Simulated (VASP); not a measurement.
## CsI in VASP 6.6.1, single-point calculation

INCAR

```
NELM = 71
NSW = 0
ISIF = 2
ISPIN = 2
EDIFF = 1E-7
LWAVE = .FALSE.
GGA = PE
ISMEAR = -5
NBANDS = 15
LCHARG = .FALSE.
LREAL = .FALSE.
PREC = Accurate
MAGMOM = 2 2
IBRION = -1
LASPH = .TRUE.
ENCUT = 520
SIGMA = 0.1
```

KPOINTS

```
KPOINTS created by Atomic Simulation Environment
0
Gamma
6 6 6
0 0 0
```

POSCAR

```
Cs I
 1.0000000000000000
     0.0000000000000000    3.8737447475000000    3.9029438285000002
     3.8737447475000000    0.0000000000000000    3.9029438285000002
     3.8737447475000000    3.8737447475000000    0.0000000000000000
 Cs  I
   1   1
Cartesian
  0.0000000000000000  0.0000000000000000  0.0000000000000000
  3.8737447475000000  3.8737447475000000  3.9029438285000002
```

The recommended PBE PAW datasets give the neutral cell 16 valence electrons.

Command

```
mpirun -np 1 vasp_std
```

Task: How does this run end, and what does it give?

Result: It converged. Results: pressure 0.3 GPa; magnetic moment of the cell 0.00 μB.

OSZICAR

```
N       E                     dE             d eps       ncg     rms          rms(c)
DAV:   1     0.916524665888E+02    0.91652E+02   -0.61132E+03  1800   0.860E+02
DAV:   2     0.413610065251E+01   -0.87516E+02   -0.80170E+02  2675   0.137E+02
DAV:   3    -0.432933231438E+01   -0.84654E+01   -0.84320E+01  2360   0.471E+01
DAV:   4    -0.446157691971E+01   -0.13224E+00   -0.13223E+00  2225   0.721E+00
DAV:   5    -0.446309220974E+01   -0.15153E-02   -0.15153E-02  2440   0.807E-01    0.711E+00
DAV:   6    -0.543921526929E+01   -0.97612E+00   -0.59071E-01  2024   0.436E+00    0.252E+00
DAV:   7    -0.548548154922E+01   -0.46266E-01   -0.14279E-01  1849   0.215E+00    0.148E+00
DAV:   8    -0.548921924715E+01   -0.37377E-02   -0.15825E-02  2409   0.630E-01    0.842E-01
DAV:   9    -0.549787850491E+01   -0.86593E-02   -0.12678E-02  1891   0.563E-01    0.302E-01
DAV:  10    -0.550161749963E+01   -0.37390E-02   -0.24346E-03  2045   0.306E-01    0.120E-01
DAV:  11    -0.550249898383E+01   -0.88148E-03   -0.42393E-04  1968   0.132E-01    0.596E-02
DAV:  12    -0.550280999668E+01   -0.31101E-03   -0.16960E-04  1919   0.831E-02    0.424E-02
DAV:  13    -0.550292139680E+01   -0.11140E-03   -0.12058E-04  1856   0.665E-02    0.732E-03
DAV:  14    -0.550292842175E+01   -0.70250E-05   -0.92966E-06  2255   0.233E-02    0.265E-03
DAV:  15    -0.550292984124E+01   -0.14195E-05   -0.10797E-06  1918   0.746E-03    0.141E-03
DAV:  16    -0.550293043233E+01   -0.59109E-06   -0.59699E-07  1924   0.522E-03    0.538E-04
DAV:  17    -0.550293050089E+01   -0.68553E-07   -0.59084E-08  1838   0.183E-03
   1 F= -.55029305E+01 E0= -.55029305E+01  d E =0.000000E+00  mag=     0.0000
```

On sound settings PBE gives a gap of 3.93 eV on its mesh and a pressure of 0.3 GPa for the intended cell.

Cost: the VASP run behind this (2 atoms in its input) took 2.7 min (wall time) on one MPI rank of Intel Xeon Platinum 8488C. The host was shared with other jobs.
